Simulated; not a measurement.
Structure: CGeHH (chair-type functionalised monolayer), at its r2SCAN minimum. The sheet's in-plane cell has a = 3.236 Å, b = 3.236 Å (γ = 120.0°), and its outermost atoms lie 3.24 Å apart along the normal. C has 1 H at 1.10 Å and 3 Ge at 1.96 Å; Ge has 1 H at 1.53 Å and 3 C at 1.96 Å; H has 1 C at 1.10 Å; H has 1 Ge at 1.53 Å.

```
CELL_PARAMETERS angstrom
3.23603 0.00000 0.00000
-1.61802 2.80249 0.00000
0.00000 0.00000 30.13707
ATOMIC_POSITIONS crystal
C 0.33333 0.66667 0.34176
Ge 0.66667 0.33333 0.32159
H 0.33333 0.66667 0.37812
H 0.66667 0.33333 0.27071
```
Periodic in the plane only; c spans the vacuum.

The questions ask for values computed with an electronic-structure code on this geometry. Values at 0 K without nuclear motion; no magnetic order is allowed, and the phase may be a hypothetical one.

Given (12×12×1 mesh): The PBE gap is direct at Γ: 3.35 eV.

Task: Estimate the gap with PBE+SOC on 12×12×1.

Result: The PBE+SOC gap is direct at Γ: 3.33 eV. The gap differs by -0.02 eV from PBE's.

Task: Estimate the gap with r2SCANh on 6×6×1.

Result: With r2SCANh the gap is 4.45 eV and direct, at Γ. The gap differs by +1.10 eV from PBE's.

Task: What does LC-ωPBE give for the gap (6×6×1 mesh)?

Result: LC-ωPBE gives a direct gap of 7.63 eV at Γ. The gap differs by +4.28 eV from PBE's.

Only the levels marked +SOC include spin-orbit coupling.

The meshes of the hybrids are coarse, so their gaps aren't converged to the digits shown.

Run times: 6 timed runs behind this (inputs of 4 atoms) took 4.5 to 94 s of wall time each (median 20 s), on 4 threads of Arm Neoverse V2. Among them: PBE band structure, 4.5 s; PBE relaxation, 13 s; r2SCAN relaxation, 21 s; r2SCANh single point, 74 s; LC-wPBE single point, 94 s. The times give a sense of scale, and aren't a controlled comparison. The hosts were shared with other jobs. The program was a development build.
